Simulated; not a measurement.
Input

```yaml
crystal:
  lattice:
    - [-4.8258503708, 4.8145658275, 2.6172464093]
    - [4.8145658275, -4.8258503708, 2.6172464093]
    - [4.8509834061, 4.8509834061, -2.6379140711]
  atoms:
    - { symbol: Cs, position: [0.9998179965, 0.0001820035, 0.0] }
    - { symbol: Cs, position: [0.7501820035, 0.2498179965, 0.5] }
hamiltonian:
  xc: pbe
  pseudopotentials:
    kind: paw_fr
    paw:
      Cs: "pseudopotentials/Cs.paw"
basis:
  ecutwfc: 420
  fft_grid_basis: typed
kpoints:
  mp_grid: { grid: [7, 7, 5], shift: [0, 0, 0] }
magnetization:
  noncollinear: true
  spin_orbit: true
scf:
  occupations: { method: fermi_dirac, width: 0.1 }
```

and its output:

```
Engine: dft, x86_64-unknown-linux-gnu
Pseudopotentials: kind: paw_fr
Pseudopotential: Cs, paw_fr, valence charge 9, recommended cutoff 420 eV (normal) 
Functional definition: PBE
  parameter kappa = 0.804
  parameter beta = 0.06672455060314922
  exchange = pbe_x(kappa = kappa, mu = beta*pi^2/3)
  correlation = pbe_c(beta = beta)
non-collinear run that drives no moment, with spin-orbit: no starting moment large enough to seed its density (crystal.atoms[].spin), no starting occupations that ask for one, no magnetisation constraint and no magnetic field, so the semilocal B_xc is pinned to zero
Crystal: 2 atoms, lattice volume = 244.507 Å³
Basis set: ecut = 420 eV, 4805 PW (Γ)
Bands: 26, of which v1, the nominal top of the filled ones, is band 18 counted from 1 (17 counted from 0)
Symmetry: 4 space group operations + 4 with time reversal
Magnetic group: BNS 15.86 (UNI 93), of the structure as read, at distance tolerance 6.3e-5 Å
k-points: 72 of 245
Projection manifold: j_resolved (fully-relativistic pseudo-atomic orbitals)
Non-local potential: Cs, projectors of the file, l = 0: 3, l = 1: 4, l = 2: 4, l = 3: 4
PAW form: soft (Blöchl's): semilocal exchange-correlation on the pseudo side does not see the compensation charge
PAW one-centre angular grid: Cs, 194 points (default); XC on 64 Gauss nodes
Initial density: superposition of atomic densities (chi_scale 0.1, normalization cell)
Initial wavefunctions: pseudopotential atomic-orbital guess
Functional: x = pbe(κ = 0.804, μ = 0.2195149727645171), c = pbe(β = 0.06672455060314922)
SCF iter   1: F=—  HF=-11349.976682 eV  |F-HF|=—  |Δ(HF+E_count)|=         —  Δρ=2.33e-3  dr2=5.24e-2  dr2_m=0.00e0 (ungated)  ethr=3.10e-3  |M|=0.00e0 ∫|m|=0.00e0 μB  |m|>n=0.0e0 m-floor=0.0e0 τ_xc=0.0e0  β_m=0.30  ⟨swp⟩=11.1  Hψ=6429  notcnv=0
spin=Noncollinear: Kerker preconditioning applied to the charge; magnetization (m_x, m_y, m_z) channels mix plain (no charge-response kernel on spin).
SCF iter   2: F=—  HF=-11349.971799 eV  |F-HF|=—  |Δ(HF+E_count)|=   4.88e-3  Δρ=1.83e-3  dr2=3.60e-2  dr2_m=0.00e0 (ungated)  ethr=2.91e-4  |M|=0.00e0 ∫|m|=0.00e0 μB  |m|>n=0.0e0 m-floor=0.0e0 τ_xc=0.0e0  β_m=0.52  ⟨swp⟩=1.1  Hψ=1234  notcnv=0
SCF iter   3: F=—  HF=-11349.962865 eV  |F-HF|=—  |Δ(HF+E_count)|=   8.93e-3  Δρ=7.33e-4  dr2=5.15e-3  dr2_m=0.00e0 (ungated)  ethr=2.00e-4  |M|=0.00e0 ∫|m|=0.00e0 μB  |m|>n=0.0e0 m-floor=0.0e0 τ_xc=0.0e0  β_m=0.82  ⟨swp⟩=2.5  Hψ=1639  notcnv=0
SCF iter   4: F=—  HF=-11349.963080 eV  |F-HF|=—  |Δ(HF+E_count)|=   2.15e-4  Δρ=2.09e-4  dr2=1.17e-4  dr2_m=0.00e0 (ungated)  ethr=2.86e-5  |M|=0.00e0 ∫|m|=0.00e0 μB  |m|>n=0.0e0 m-floor=0.0e0 τ_xc=0.0e0  β_m=0.83  ⟨swp⟩=2.0  Hψ=1487  notcnv=0
SCF iter   5: F=—  HF=-11349.963141 eV  |F-HF|=—  |Δ(HF+E_count)|=   6.11e-5  Δρ=6.74e-5  dr2=2.52e-5  dr2_m=0.00e0 (ungated)  ethr=6.51e-7  |M|=0.00e0 ∫|m|=0.00e0 μB  |m|>n=0.0e0 m-floor=0.0e0 τ_xc=0.0e0  β_m=0.92  ⟨swp⟩=2.2  Hψ=1665  notcnv=0
SCF iter   6: F=—  HF=-11349.963221 eV  |F-HF|=—  |Δ(HF+E_count)|=   8.02e-5  Δρ=2.04e-5  dr2=2.11e-6  dr2_m=0.00e0 (ungated)  ethr=1.40e-7  |M|=0.00e0 ∫|m|=0.00e0 μB  |m|>n=0.0e0 m-floor=0.0e0 τ_xc=0.0e0  β_m=0.96  ⟨swp⟩=2.9  Hψ=1790  notcnv=0
SCF iter   7: F=—  HF=-11349.963224 eV  |F-HF|=—  |Δ(HF+E_count)|=   3.63e-6  Δρ=4.25e-6  dr2=1.03e-7  dr2_m=0.00e0 (ungated)  ethr=1.17e-8  |M|=0.00e0 ∫|m|=0.00e0 μB  |m|>n=0.0e0 m-floor=0.0e0 τ_xc=0.0e0  β_m=0.98  ⟨swp⟩=2.7  Hψ=1583  notcnv=0
SCF iter   8: F=-11349.963225 eV  HF=-11349.963225 eV  |F-HF|=7.62e-9  |Δ(HF+E_count)|=   8.42e-8  Δρ=1.45e-6  dr2=2.13e-8  dr2_m=0.00e0 (ungated)  ethr=5.56e-10  |M|=0.00e0 ∫|m|=0.00e0 μB  |m|>n=0.0e0 m-floor=0.0e0 τ_xc=0.0e0  ⟨swp⟩=2.0  Hψ=1883  notcnv=0
SCF 1 converged in 8 iterations: F = -11349.963225 eV  dr2 = 2.13e-8
SCF converged after 8 iterations
Magnetization: |M| = 0.0000 μB,  M = (+0.0000, +0.0000, +0.0000) μB
Absolute magnetization: 0.0000 μB (∫|m|)
  site 0: m = (+0.0000, +0.0000, +0.0000) μB, |m| = 0.0000 μB  (R = 2.06 Å)
  site 1: m = (+0.0000, +0.0000, +0.0000) μB, |m| = 0.0000 μB  (R = 2.06 Å)
Free energy (F): -11349.963225 eV
Harris-Foulkes:  -11349.963225 eV  (|F-HF|=7.62e-9)
Internal energy: -11349.886141 eV  (E = F + TS)
E sigma→0 (E₀):  -11349.924683 eV
Entropy (-TS):   -0.077083 eV (-38.542 meV/atom)
Fermi energy:    1.984666 eV
--- Per-component energies (eV) ---
  E_band       = -190.905081
  E_kinetic    = 281.676834
  E_local      = -823.629326  (includes V_loc(G=0)·N_el)
  E_nonlocal   = 60.285954
  E_hartree    = 290.853791
  E_xc         = -345.542404
  E_vxc        = -248.789497  (∫ρ·V_xc dr)
  E_paw        = -10141.819779  (= ΣΔE_a)
  E_vpaw       = -42.157221  (= ΣTr[D̂ρ^β])
  E_aug_tail   = -0.000003  (compensation charges beyond the density's cutoff)
  E_ewald      = -671.711208
  E_smearing   = -0.077083  (= −TS)
  E_closure    = 0.000000  (closes the sum)
  Σ components = -11349.963225   (vs F -11349.963225, Δ=0.00e0)
```

Cost: the run behind this (2 atoms in its input) took 1.7 min (wall time) on one thread (processor not recorded). The program was a development build.
